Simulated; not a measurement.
A plane-wave DFT run (scalar-relativistic PAW potentials unless the input names others): input and command.

```yaml
crystal:
  lattice:
    - [4.0883200421, 0.0, 0.0]
    - [0.0, 4.0883200421, 0.0]
    - [0.0, 0.0, 6.7558011419]
  atoms:
    - { symbol: Ba, position: [0.0, 0.5, 0.7588957516] }
    - { symbol: Ba, position: [0.5, 0.0, 0.2411042484] }
    - { symbol: F, position: [0.0, 0.0, 0.0] }
    - { symbol: F, position: [0.5, 0.5, 0.0] }
    - { symbol: F, position: [0.0, 0.5, 0.3684198216] }
    - { symbol: F, position: [0.5, 0.0, 0.6315801784] }
basis:
  ecutwfc: 420
kpoints:
  mp_grid: { grid: [6, 6, 4] }
hamiltonian:
  xc: pbe
  hubbard: { sites: [{ species: Ba, l: f, u_eff: 30.0 }] }
scf:
  occupations: { method: gaussian, width: 0.02 }
  max_iter: 60
output:
  forces: true
  eigenvalues: true
  stress: true
```

```bash
dft run input.yaml --threads 1 --pin off --max-ram 2560MiB --backend cpu --events-out ev --progress --plain --runs-dir out
```

Q: What will the program do with this input?

A: The program refuses it, because of a U on a shell that isn't there (hamiltonian.hubbard: not typed → {"sites": [{"species": "Ba", "l": "f", "u_eff": 30.0}]}). Without that key it is accepted.

Abridged log:
```
Error: inconsistent input (hamiltonian.hubbard.sites[].l, hamiltonian.hubbard.sites[].shell): the file of Ba doesn't list 4f, and it can't be added: PBE doesn't bind the shell 4f of the free atom, whose level lies at +0.87 eV. Type an atom or ion with it (hamiltonian.pseudopotentials.projection_atoms), take another file or name another shell
```